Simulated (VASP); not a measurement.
# Sn: self-consistent run

Sn, I4/mmm (no. 139), 1 atom in the cell. MS2; PAW potentials Sn_d (PBE set).

What the run is for: stress.

## Input

INCAR:
```
ALGO = Normal
EDIFF = 1E-6
ENCUT = 620
GGA_COMPAT = False
ISIF = 2
ISMEAR = 1
LASPH = True
LCHARG = False
LMIXTAU = True
LREAL = False
LWAVE = False
METAGGA = MS2
NBANDS = 25
NELM = 120
PREC = Accurate
SIGMA = 0.05
```

KPOINTS:
```
Automatic mesh
0
Gamma
  20 20 20
  0 0 0
```

POSCAR:
```
Sn
1.0
   -2.0291894110      2.0291894110      1.6773675895
    2.0291894110     -2.0291894110      1.6773675895
    2.0291894110      2.0291894110     -1.6773675895
Sn
1
Direct
    0.0000000000      0.0000000000      0.0000000000
```

Commands:
```
cat potpaw_PBE.64/Sn_d/POTCAR > POTCAR
mpirun -np 1 vasp_std > vasp.out
```

## Result

- Pressure (GPa): -3.24
- Gap on the mesh (eV): 0.000
- Fermi level (eV): 7.789

VASP 6.6.1 took 1268 s on 1 core (AMD EPYC 9R45 (Zen 5)), a shared host.
